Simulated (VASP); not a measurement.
# Au (Cmce) in VASP: further runs

One crystal, Au, is run at these levels: PBEsol; tasks: single point.

Everything below comes from runs of VASP 6.6.1. Logs are shortened: lines on timing, memory, paths and dates and some standing lists are left out, and cuts for length are marked.

### Step 1. Starting point

It takes space group Cmce (No. 64, orthorhombic). The conventional cell has a = 5.550 Å, b = 3.668 Å, c = 7.481 Å, α = 90.00°, β = 90.00°, γ = 90.00°. Au (site symmetry m) is surrounded by 1 Au at 2.07 Å.

The cell was built by a generator and needn't be a form met in nature.

### Step 2. Single point, PBEsol

INCAR

```
  PREC = Accurate
  ENCUT = 520
  EDIFF = 1E-6
  ISMEAR = 0
  SIGMA = 0.1
  LREAL = False
  LASPH = True
  NELM = 100
  ALGO = Normal
  ISIF = 2
  LWAVE = False
  LCHARG = False
  GGA = PS
  NBANDS = 30
```

KPOINTS

```
regular mesh
0
Gamma
  6 6 4
```

POSCAR

```
Au
1.0
    2.7748612535     -1.8339710146      0.0000000000
    2.7748612535      1.8339710146      0.0000000000
    0.0000000000      0.0000000000      7.4812248269
Au
4
Direct
    0.8500000000      0.1500000000      0.1170000000
    0.6500000000      0.3500000000      0.6170000000
    0.1500000000      0.8500000000      0.8830000000
    0.3500000000      0.6500000000      0.3830000000
```

Potentials or basis: VASP PAW PBE potentials, release 64 (Au).

Started as:

```
> cat potpaw_PBE.64/Au/POTCAR > POTCAR
> mpirun -np 1 vasp_std > vasp.out
```

OUTCAR:

```text
PREC = Accurate
   ENCUT = 520
   EDIFF = 1E-6
   ISMEAR = 0
   LREAL = False
   LASPH = True
   NELM = 100
   ISIF = 2
   GGA = PS

 ion  position               nearest neighbor table
   1  0.850  0.150  0.117-   3 2.07   4 2.71   4 2.71   3 3.11   3 3.36   3 3.36   4 3.41   4 3.41

   2  0.650  0.350  0.617-   4 2.07   3 2.71   3 2.71   4 3.11   4 3.36   4 3.36   3 3.41   3 3.41

   3  0.150  0.850  0.883-   1 2.07   2 2.71   2 2.71   1 3.11   1 3.36   1 3.36   2 3.41   2 3.41

   4  0.350  0.650  0.383-   2 2.07   1 2.71   1 2.71   2 3.11   2 3.36   2 3.36   1 3.41   1 3.41

  LATTYP: Found a base centered orthorhombic cell.
 ALAT       =     3.6679420292
 B/A-ratio  =     1.5130344108
 C/A-ratio  =     2.0396246089

  Lattice vectors:

 A1 = (  -2.7748612535,  -1.8339710146,   0.0000000000)
 A2 = (   2.7748612535,  -1.8339710146,   0.0000000000)
 A3 = (   0.0000000000,   0.0000000000,   7.4812248269)

Analysis of symmetry for initial positions (statically):
=====================================================================
 Subroutine PRICEL returns:
 Original cell was already a primitive cell.

 Routine SETGRP: Setting up the symmetry group for a
 base centered orthorhombic supercell.

 Subroutine GETGRP returns: Found  8 space group operations
 (whereof  4 operations were pure point group operations)
 out of a pool of  8 trial point group operations.

The static configuration has the point symmetry C_2h.
 The point group associated with its full space group is D_2h.

Analysis of symmetry for dynamics (positions and initial velocities):
=====================================================================
 Subroutine PRICEL returns:
 Original cell was already a primitive cell.

 Routine SETGRP: Setting up the symmetry group for a
 base centered orthorhombic supercell.

 Subroutine GETGRP returns: Found  8 space group operations
 (whereof  4 operations were pure point group operations)
 out of a pool of  8 trial point group operations.

The dynamic configuration has the point symmetry C_2h.
 The point group associated with its full space group is D_2h.

 Subroutine INISYM returns: Found  8 space group operations
 (whereof  4 operations are pure point group operations),
 and found     1 'primitive' translations

----------------------------------------------------------------------------------------

                                     Primitive cell

  volume of cell :      76.1441

  direct lattice vectors                    reciprocal lattice vectors
     2.774861254 -1.833971015  0.000000000     0.180189189 -0.272632444  0.000000000
     2.774861254  1.833971015  0.000000000     0.180189189  0.272632444  0.000000000
     0.000000000  0.000000000  7.481224827     0.000000000  0.000000000  0.133667952

  length of vectors
     3.326154635  3.326154635  7.481224827     0.326797481  0.326797481  0.133667952

  position of ions in fractional coordinates (direct lattice)
     0.850000000  0.150000000  0.117000000
     0.650000000  0.350000000  0.617000000
     0.150000000  0.850000000  0.883000000
     0.350000000  0.650000000  0.383000000

  ion indices of the primitive-cell ions
   primitive index   ion index
                 1           1
                 2           2
                 3           3
                 4           4

----------------------------------------------------------------------------------------

 KPOINTS: regular mesh

Automatic generation of k-mesh.
 Grid dimensions read from file:
 generate k-points for:    6    6    4

 Generating k-lattice:

  Cartesian coordinates                     Fractional coordinates (reciprocal lattice)
     0.030031532 -0.045438741  0.000000000     0.166666667  0.000000000  0.000000000
     0.030031532  0.045438741  0.000000000     0.000000000  0.166666667  0.000000000
     0.000000000  0.000000000  0.033416988     0.000000000  0.000000000  0.250000000

  Length of vectors
     0.054466247  0.054466247  0.033416988

  Shift w.r.t. Gamma in fractional coordinates (k-lattice)
     0.000000000  0.000000000  0.000000000

 Subroutine IBZKPT returns following result:
 ===========================================

 Found     39 irreducible k-points:

 Following reciprocal coordinates:
            Coordinates               Weight
  0.000000  0.000000  0.000000      1.000000
  0.166667  0.000000  0.000000      4.000000
  0.333333  0.000000  0.000000      4.000000
  0.500000  0.000000  0.000000      2.000000
  0.166667  0.166667  0.000000      2.000000
  0.333333  0.166667  0.000000      4.000000
[... 16 lines left out ...]
  0.333333  0.333333  0.250000      4.000000
  0.500000  0.333333  0.250000      8.000000
 [... further k-points ...]
   k-points           NKPTS =     39   k-points in BZ     NKDIM =     39   number of bands    NBANDS=     30
   number of dos      NEDOS =    301   number of ions     NIONS =      4
   total plane-waves  NPLWV =  43904
   dimension x,y,z NGX =    28 NGY =   28 NGZ =   56
   dimension x,y,z NGXF=    56 NGYF=   56 NGZF=  112
   ions per type =               4
   NGX,Y,Z   is equivalent  to a cutoff of  13.99, 13.99, 12.44 a.u.
   NGXF,Y,Z  is equivalent  to a cutoff of  27.99, 27.99, 24.89 a.u.
 SYSTEM =  unknown system
   PREC   = accura    normal or accurate (medium, high low for compatibility)
   ISTART =      0    job   : 0-new  1-cont  2-samecut
   ICHARG =      2    charge: 1-file 2-atom 10-const
   ISPIN  =      1    spin polarized calculation?
   LNONCOLLINEAR =      F non collinear calculations
   LSORBIT =      F    spin-orbit coupling
   LASPH  =      T    aspherical Exc in radial PAW
   ENCUT  =  520.0 eV  38.22 Ry    6.18 a.u.   6.18  6.18 13.91*2*pi/ulx,y,z
   NELM   =    100;   NELMIN=  2; NELMDL= -5     # of ELM steps
   EDIFF  = 0.1E-05   stopping-criterion for ELM
   LREAL  =      F    real-space projection
   EDIFFG = 0.1E-04   stopping-criterion for IOM
   NSW    =      0    number of steps for IOM
   IBRION =     -1    ionic relax: 0-MD 1-quasi-New 2-CG
   NFREE  =      0    steps in history (QN), initial steepest desc. (CG)
   ISIF   =      2    stress and relaxation
   ISYM   =      2    0-nonsym 1-usesym 2-fastsym
   POTIM  = 0.5000    time-step for ionic-motion
   TEBEG  =    0.0;   TEEND  =   0.0 temperature during run
   PSTRESS=    0.0 pullay stress
   NELECT =      44.0000    total number of electrons
   NUPDOWN=      -1.0000    fix difference up-down
   EMIN   =  10.00;   EMAX   =-10.00  energy-range for DOS
   EFERMI =   0.00;   METHOD = LEGACY
   ISMEAR =     0;   SIGMA  =   0.10  broadening in eV -4-tet -1-fermi 0-gaus
   EFERMI_NEDOS =   21; number of points for ismear=-14 and -15
   IALGO  =     38    algorithm
   IMIX   =      4    mixing-type and parameters
     AMIX     =   0.40;   BMIX     =  1.00
     AMIX_MAG =   1.60;   BMIX_MAG =  1.00
  volume/ion in A,a.u.               =      19.04       128.46
  Fermi-wavevector in a.u.,A,eV,Ry     =   1.363579  2.576790 25.297954  1.859347
  Thomas-Fermi vector in A             =   2.489969
   LORBIT       =      0    0 simple, 1 ext, 2 COOP (PROOUT), +10 PAW based schemes
   GGA     = PS    functional components
   LHFCALC =     F    Hartree Fock is set to
   AEXX    =    0.0000 exact exchange contribution
   IVDW    =     0    specifies the selected vdW correction
   LEPSILON=     F    determine dielectric tensor
   LRPA    =     F    only Hartree local field effects (RPA)
 non-spin polarized calculation
 Gauss-broadening in eV      SIGMA  =   0.10
  energy-cutoff  :      520.00
  volume of cell :       76.14
 maximum number of plane-waves:      2078
 NGX is ok and might be reduce to    28

 number of electron      44.0000003 magnetization

 Free energy of the ion-electron system (eV)
  ---------------------------------------------------
  ext. energy  EPLUGINS =         0.00000000
  ---------------------------------------------------
  free energy    TOTEN  =        -8.07866453 eV

  energy without entropy =       -8.07294044  energy(sigma->0) =       -8.07580249

 E-fermi :   7.5490     XC(G=0): -12.0785

 val. band max:        7.5406316315   @ k =   0.5000   0.5000   0.5000
 cond. band min:       7.5506538107   @ k =   0.5000   0.5000   0.0000
 fundamental gap:      0.0100221792
 Fermi energy:         7.5489751141

 k-point     1 :       0.0000    0.0000    0.0000
  band No.  band energies     occupation
      1      -1.5199      2.00000
      2      -0.2892      2.00000
      3       0.1300      2.00000
      4       1.0927      2.00000
      5       1.2952      2.00000
      6       1.4229      2.00000
[... 22 lines left out ...]
     29      19.7941      0.00000
     30      20.2989      0.00000

 k-point     2 :       0.1667    0.0000    0.0000
  band No.  band energies     occupation
      1      -1.0934      2.00000
      2      -0.2365      2.00000
      3       0.3573      2.00000
      4       0.9770      2.00000
      5       1.2959      2.00000
      6       1.5269      2.00000
[... 22 lines left out ...]
     29      18.4147      0.00000
     30      19.3140      0.00000

 k-point     3 :       0.3333    0.0000    0.0000
  band No.  band energies     occupation
      1      -0.3789      2.00000
      2      -0.2006      2.00000
      3       0.8797      2.00000
      4       1.1429      2.00000
      5       1.1699      2.00000
      6       1.3990      2.00000
[... 22 lines left out ...]
     29      17.4622      0.00000
     30      17.8379      0.00000

 k-point     4 :       0.5000    0.0000    0.0000
  band No.  band energies     occupation
      1      -0.2342      2.00000
      2      -0.2342      2.00000
      3       1.0002      2.00000
      4       1.0002      2.00000
      5       1.5998      2.00000
      6       1.5998      2.00000
[... 22 lines left out ...]
     29      17.5673      0.00000
     30      17.5673      0.00000

 k-point     5 :       0.1667    0.1667    0.0000
  band No.  band energies     occupation
      1      -1.1516      2.00000
      2      -0.3192      2.00000
      3       0.1676      2.00000
      4       1.2600      2.00000
      5       1.3055      2.00000
      6       1.5037      2.00000
[... 22 lines left out ...]
     29      18.5673      0.00000
     30      19.1514      0.00000
[... 526 lines left out ...]
     29      16.0121      0.00000
     30      17.1212      0.00000

 k-point    22 :      -0.1667    0.1667    0.2500
  band No.  band energies     occupation
      1      -0.4951      2.00000
      2      -0.2384      2.00000
      3       0.9424      2.00000
      4       1.1695      2.00000
      5       1.3201      2.00000
      6       1.4002      2.00000
[... 22 lines left out ...]
     29      17.3768      0.00000
     30      18.1543      0.00000

 k-point    23 :       0.3333    0.3333    0.2500
  band No.  band energies     occupation
      1      -0.5383      2.00000
      2      -0.3275      2.00000
      3       0.3099      2.00000
      4       1.1756      2.00000
      5       1.2901      2.00000
      6       1.3587      2.00000
[... 22 lines left out ...]
     29      16.1229      0.00000
     30      17.7576      0.00000

 k-point    24 :       0.5000    0.3333    0.2500
  band No.  band energies     occupation
      1      -0.4363      2.00000
      2      -0.2796      2.00000
      3       0.4768      2.00000
      4       1.0729      2.00000
      5       1.2806      2.00000
      6       1.4646      2.00000
[... 22 lines left out ...]
     29      15.0121      0.00000
     30      16.0477      0.00000

 [... further k-points ...]

------------------------ aborting loop because EDIFF is reached ----------------------------------------

  FORCE on cell =-STRESS in cart. coord.  units (eV):
  Direction    XX          YY          ZZ          XY          YZ          ZX
  --------------------------------------------------------------------------------------
  -------------------------------------------------------------------------------------
  Total       -4.2922812     16.0672515     44.7119051      0.0000000      0.0000000      0.0000000
  in kB      -90.3155039    338.0770825    940.8000131      0.0000000      0.0000000      0.0000000
  external PRESSURE =     396.1871972 kB  Pullay stress =       0.0000000 kB

 VOLUME and BASIS-vectors are now :
 -----------------------------------------------------------------------------
  energy-cutoff  :      520.00
  volume of cell :       76.14
      direct lattice vectors                 reciprocal lattice vectors
     2.774861254 -1.833971015  0.000000000     0.180189189 -0.272632444  0.000000000
     2.774861254  1.833971015  0.000000000     0.180189189  0.272632444  0.000000000
     0.000000000  0.000000000  7.481224827     0.000000000  0.000000000  0.133667952

 POSITION                                       TOTAL-FORCE (eV/Angst)
 -----------------------------------------------------------------------------------
      2.77486     -1.28378      0.87530         0.000000      8.656741     12.946889
      2.77486     -0.55019      4.61592         0.000000     -8.656741     12.946889
      2.77486      1.28378      6.60592         0.000000     -8.656741    -12.946889
      2.77486      0.55019      2.86531         0.000000      8.656741    -12.946889
 -----------------------------------------------------------------------------------
    total drift:                               -0.000000     -0.000000      0.000000

  FREE ENERGIE OF THE ION-ELECTRON SYSTEM (eV)
  ---------------------------------------------------
  free  energy   TOTEN  =        -8.0786645349 eV

  energy  without entropy=       -8.0729404413  energy(sigma->0) =       -8.07580249
```

Run time: 36 s. Hardware: 1 thread of Intel Xeon 6975P-C (Granite Rapids), shared host; peak memory 0.22 GiB.

What came out:

- Free energy: -8.0787 eV
- Pressure: 39.6 GPa
- Largest force: 15.574 eV/Å
- Band gap on the k mesh: none (metal or under the smearing width)

Forces in eV/Å, atoms in the order of the input:
```
Au    0.000   8.657  12.947
Au    0.000  -8.657  12.947
Au    0.000  -8.657 -12.947
Au    0.000   8.657 -12.947
```

Stress tensor (GPa, compression positive):
```
-9.03  0.00  0.00
 0.00 33.81  0.00
 0.00  0.00 94.08
```

Caveat: the pressure on the cell as given is tens of GPa; the PAW data sets were made with another functional, which shifts forces and pressure a little.

### Step 3. Single point, PBEsol

This run uses another cell than the first one: it holds 1 atom, not 4.

INCAR

```
ALGO = Fast ; EDIFF = 1E-7
ENCUT = 520 ; GGA = PS
ISIF = 2 ; ISMEAR = 0
LASPH = T ; LCHARG = T
LELF = T ; LREAL = F
LVHAR = T ; LWAVE = F
NBANDS = 12 ; NELM = 100
PREC = Accurate ; SIGMA = 0.1
```

KPOINTS

```
k-points
0
Gamma
  24 24 24
```

POSCAR

```
Au
1.0
    0.0000000000      2.0423970018      2.0417466241
    2.0401316819      0.0000000000      2.0417466241
    2.0401316819      2.0423970018      0.0000000000
Au
1
Direct
    0.5000000000      0.5000000000      0.5000000000
```

Potentials or basis: VASP PAW PBE potentials, release 64 (Au).

Started as:

```
> cat potpaw_PBE.64/Au/POTCAR > POTCAR
> mpirun -np 1 vasp_std > vasp.out
```

Run time: 2.6 min. Hardware: 1 thread of Intel Xeon 6975P-C (Granite Rapids), shared host; peak memory 0.48 GiB.

It converged, with:

```yaml
Free_energy: -3.9252 eV
Pressure: -0.2 GPa
Band_gap_on_the_k_mesh: none (metal or under the smearing width)
```

Levels at points of the mesh, in eV from the Fermi level:
| k point | band 2 | band 3 | band 4 | band 5 | band 6 | band 7 | band 8 | band 9 | band 10 | band 11 |
| --- | --- | --- | --- | --- | --- | --- | --- | --- | --- | --- |
| (0.00, 0.00, 0.00) | -4.67 | -4.67 | -4.66 | -3.14 | -3.13 | 14.52 | 18.51 | 18.52 | 18.53 | 23.39 |
| (0.50, 0.00, 0.00) | -4.71 | -4.70 | -1.93 | -1.93 | -1.02 | 3.08 | 13.96 | 17.11 | 17.13 | 24.92 |
| (0.50, 0.50, 0.00) | -6.75 | -1.97 | -1.61 | -1.60 | 0.97 | 5.77 | 9.98 | 9.98 | 17.20 | 19.83 |
| (0.50, 0.00, 0.50) | -6.75 | -1.97 | -1.61 | -1.60 | 0.96 | 5.76 | 9.98 | 9.99 | 17.21 | 19.84 |
| (0.00, 0.50, 0.50) | -6.75 | -1.97 | -1.61 | -1.60 | 0.98 | 5.79 | 9.96 | 9.97 | 17.19 | 19.82 |

Caveat: the PAW data sets were made with another functional, which shifts forces and pressure a little. The run has no spin-orbit coupling, so splittings on Au are missing.
